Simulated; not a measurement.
The cell below belongs to a search over invented structures; it isn't taken from experiment.

Input and command of a plane-wave DFT calculation:

```yaml
crystal:
  lattice:
    - [-2.53687086, 2.53687086, 8.42876023]
    - [2.53687086, -2.53687086, 8.42876023]
    - [2.53687086, 2.53687086, -8.42876023]
  atoms:
    - { symbol: K, position: [0.67506152, 0.67506152, 0.0] }
    - { symbol: K, position: [0.32493848, 0.32493848, 0.0] }
    - { symbol: K, position: [0.5, 0.0, 0.5] }
    - { symbol: K, position: [0.0, 0.5, 0.5] }
    - { symbol: Zn, position: [0.5, 0.5, 0.0] }
    - { symbol: P, position: [0.8649435, 0.8649435, 0.0] }
    - { symbol: P, position: [0.1350565, 0.1350565, 0.0] }
basis:
  ecutwfc: 420
kpoints:
  mp_grid: { grid: [5, 5, 5] }
hamiltonian:
  xc: pbe
scf:
  occupations: { method: gaussian, width: 0.2 }
  lower_state_search: "off"
output:
  forces: true
  stress: true
  eigenvalues: true
relax:
  adjacent_minimum: "off"
  f_tol: 0.08
  max_steps: 16
  cell: { stress_tol: 0.8 }
```

```bash
dft run input.yaml --threads 1 --pin off --max-ram 2560MiB --backend cpu --events-out ev --progress --plain --runs-dir out
```

Processor: Arm Neoverse V2, 1 thread, on a host shared with other jobs.

Problem. How long does it run, and how much memory does it take?

Solution. About 2.2 min, peak memory 0.56 GiB. It solves 36 bands at 18 k points (after reduction by symmetry) with about 5777 plane waves (on the last cell), in 103 SCF iterations over 14 ionic steps.
